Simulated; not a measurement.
**Gaps and volumes of ordered (In,Y)N (wurtzite)**

Small ordered supercells, each relaxed with r2SCAN in a plane-wave code; x is the share of Y. They stand for particular orderings, not for the random alloy. Simulated, non-magnetic, generated structures, which need not be known phases.

YIn3N4 (P3m1, 8 atoms):
Space group P3m1 (No. 156). a = 3.617 Å, b = 3.617 Å, c = 11.460 Å, α = 90.00°, β = 90.00°, γ = 120.00°
```csv
atom,site,symmetry,x,y,z
In,1b,3m.,0.3333,0.6667,0.0036
In,1b,3m.,0.3333,0.6667,0.4937
In,1c,3m.,0.6667,0.3333,0.2485
Y,1c,3m.,0.6667,0.3333,0.7445
N,1b,3m.,0.3333,0.6667,0.1935
N,1b,3m.,0.3333,0.6667,0.6825
N,1c,3m.,0.6667,0.3333,0.4386
N,1c,3m.,0.6667,0.3333,0.9450
```

YIn3N4 (Pm, 8 atoms):
Space group Pm (No. 6). a = 5.716 Å, b = 3.623 Å, c = 6.263 Å, α = 90.00°, β = 90.12°, γ = 90.00°
```tsv
atom	site	symmetry	x	y	z
In	1a	m	0.0039	0.0000	0.3285
In	1b	m	0.0011	0.5000	0.8370
In	1b	m	0.5079	0.5000	0.1662
Y	1a	m	0.5070	0.0000	0.6683
N	1a	m	0.6242	0.0000	0.3248
N	1b	m	0.6235	0.5000	0.8420
N	1b	m	0.1251	0.5000	0.1673
N	1a	m	0.1073	0.0000	0.6659
```

YIn3N4 (Cm, 8 atoms):
Space group Cm (No. 8). a = 13.047 Å, b = 3.624 Å, c = 6.253 Å, α = 90.00°, β = 118.59°, γ = 90.00°
```
atom  site  symmetry       x       y       z
  In    2a         m  0.5016  0.5000  0.3312
  In    2a         m  0.7478  0.0000  0.4114
   N    2a         m  0.6911  0.5000  0.5159
   N    2a         m  0.9409  0.0000  0.6057
  In    2a         m  0.9962  0.5000  0.8324
   Y    2a         m  0.7453  0.5000  0.9157
   N    2a         m  0.6849  0.0000  0.0259
   N    2a         m  0.9422  0.5000  0.1118
```

Y3InN4 (Pmm2, 8 atoms, coordination lost):
Space group Pmm2 (No. 25). a = 3.943 Å, b = 4.878 Å, c = 6.887 Å, α = 90.00°, β = 90.00°, γ = 90.00°

| atom | site | symmetry | x | y | z |
| --- | --- | --- | --- | --- | --- |
| In | 1a | mm2 | 0.0000 | 0.0000 | 0.3364 |
| Y | 1c | mm2 | 0.5000 | 0.0000 | 0.8335 |
| Y | 1d | mm2 | 0.5000 | 0.5000 | 0.1724 |
| Y | 1b | mm2 | 0.0000 | 0.5000 | 0.6590 |
| N | 1b | mm2 | 0.0000 | 0.5000 | 0.3329 |
| N | 1d | mm2 | 0.5000 | 0.5000 | 0.8333 |
| N | 1c | mm2 | 0.5000 | 0.0000 | 0.1708 |
| N | 1a | mm2 | 0.0000 | 0.0000 | 0.6618 |

Y3InN4 (Imm2, 8 atoms, coordination lost):
Space group Imm2 (No. 44). a = 3.930 Å, b = 9.818 Å, c = 6.874 Å, α = 90.00°, β = 90.00°, γ = 90.00°

| atom | site | symmetry | x | y | z |
| --- | --- | --- | --- | --- | --- |
| In | 2a | mm2 | 0.0000 | 0.0000 | 0.3403 |
| Y | 4d | m.. | 0.0000 | 0.2550 | 0.6669 |
| N | 4d | m.. | 0.0000 | 0.7414 | 0.3339 |
| N | 2a | mm2 | 0.0000 | 0.0000 | 0.6579 |
| Y | 2b | mm2 | 0.5000 | 0.0000 | 0.8269 |
| N | 2b | mm2 | 0.5000 | 0.0000 | 0.1732 |

d is direct, i indirect.
```csv
cell,x,volume (Å³/atom),"gap, PBE (eV)","gap, r2SCAN (eV)","gap, HSE06 (eV)"
"YIn3N4 (P3m1, 8 atoms)",0.250,16.23,0.41 i (A → Γ),0.68 i (A → Γ),1.26 i (A → Γ)
"YIn3N4 (Pm, 8 atoms)",0.250,16.21,0.51 d (Γ),0.79 d (Γ),–
"YIn3N4 (Cm, 8 atoms)",0.250,16.22,0.38 i (M₂ → Γ),"0.67 i ((-0.010, 0.005, -1/2) → Γ)",1.31 i (M₂ → Γ)
"Y3InN4 (Pmm2, 8 atoms, coordination lost)",0.750,16.56,0.81 d (Γ),1.14 d (Γ),1.70 i (S → Γ)
"Y3InN4 (Imm2, 8 atoms, coordination lost)",0.750,16.58,0.85 d (Γ),1.21 d (Γ),1.81 d (Γ)
```

No spin-orbit coupling is included; it can move band edges with weight on the heavy atoms by tenths of an eV.

Where an edge lies off the special points, it is a point of the mesh or the k point where a search put PBE's edge or least direct gap, reused for the other functionals, whose own edges may lie a little apart.

Coordinates of k points refer to the reciprocal vectors of the primitive cell of the runs.

The meshes of the hybrids are coarse, so their gaps aren't converged to the digits shown.

Wall times with 8 atoms in the input: PBE band structure (5 runs), 4 to 31 s each on 2 to 4 threads; r2SCAN single point (5 runs), 5 to 51 s each on 2 to 4 threads; HSE06 single point (4 runs), 43 s to 2.2 min each on 2 to 4 threads, plus one NVIDIA H100 GPU for 2 of the runs; PBE relaxation (5 runs), 19 s to 1.9 min each on 2 to 4 threads; r2SCAN relaxation (5 runs), 17 s to 1.9 min each on 2 to 4 threads. They ran on 2 to 4 threads of various AMD EPYC, Arm Neoverse and Intel Xeon processors, plus one NVIDIA H100 GPU for 2 of the runs. Launch command of the longest: `dft run input.yaml --threads 4 --pin off --max-ram 6451MiB --backend cpu --events-out ev --progress --plain --runs-dir out`. Each time covers all that its run computed. The hosts were shared, and the program was a development build.
